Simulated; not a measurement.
## Relaxing KCl3

All numbers below come from DFT PBE, scalar-relativistic, plane waves, PAW. Cutoff 420 eV, Γ-centred k mesh, Gaussian smearing, no spin polarisation in the final step.

The start puts KCl3 on the anti-Na3As structure type (P6_3/mmc, No. 194), with K in place of As, Cl in place of Na, at a guessed volume.

```
CELL_PARAMETERS angstrom
5.53023 0.00000 0.00000
-2.76512 4.78932 0.00000
0.00000 0.00000 9.66145
ATOMIC_POSITIONS crystal
K 0.33333 0.66667 0.25000
K 0.66667 0.33333 0.75000
Cl 0.00000 0.00000 0.25000
Cl 0.00000 0.00000 0.75000
Cl 0.33333 0.66667 0.58330
Cl 0.66667 0.33333 0.08330
Cl 0.33333 0.66667 0.91670
Cl 0.66667 0.33333 0.41670
```

Cell and atoms relax at zero pressure; the relaxation can't lower the symmetry of the start.

Energies over the elements count from the elements' standard structures at the same level (Cl₂ as a molecule), with no empirical corrections.

Question: What does it relax into?

Answer: It keeps P6_3/mmc (No. 194), but not the shape of the type it started on. Conventional cell: a = 5.777 Å, c = 13.538 Å. Around K lie 9 Cl at 3.34–3.48 Å; Cl on Wyckoff site b (2 atoms of the primitive cell) is coordinated by 3 K at 3.34 Å and 6 Cl at 3.48 Å; around Cl on Wyckoff site f (4 atoms of the primitive cell) lie 1 Cl at 2.00 Å.

```xyz
8
Lattice="5.7773 0.0000 0.0000 -2.8887 5.0033 0.0000 0.0000 0.0000 13.5380" Properties=species:S:1:pos:R:3 pbc="T T T"
K     0.0000    3.3355    3.3845
K     2.8887    1.6678   10.1535
Cl    0.0000    0.0000    3.3845
Cl    0.0000    0.0000   10.1535
Cl    0.0000    3.3355    9.1534
Cl    2.8887    1.6678    2.3844
Cl    0.0000    3.3355   11.1536
Cl    2.8887    1.6678    4.3846
```

Question: What are its volume, energy, density and gap?

Answer: The volume per atom is 48.9 Å³ and the density is 1.2 g/cm³. The energy over the elements is -0.768 eV/atom and the gap on the 6×6×2 mesh is 0.85 eV.

The final run used a 6×6×2 mesh on its 8-atom cell and 0.02 eV smearing. Weakly bound directions are ill-defined at this level, which has no dispersion term. A structure relaxed within its symmetry needn't be a true minimum. The steps took about 16 core-minutes in all.

Hardware used for the timed run behind this: one thread of Intel Xeon Platinum 8488C (Sapphire Rapids). The host was shared with other jobs. The program was a development build.
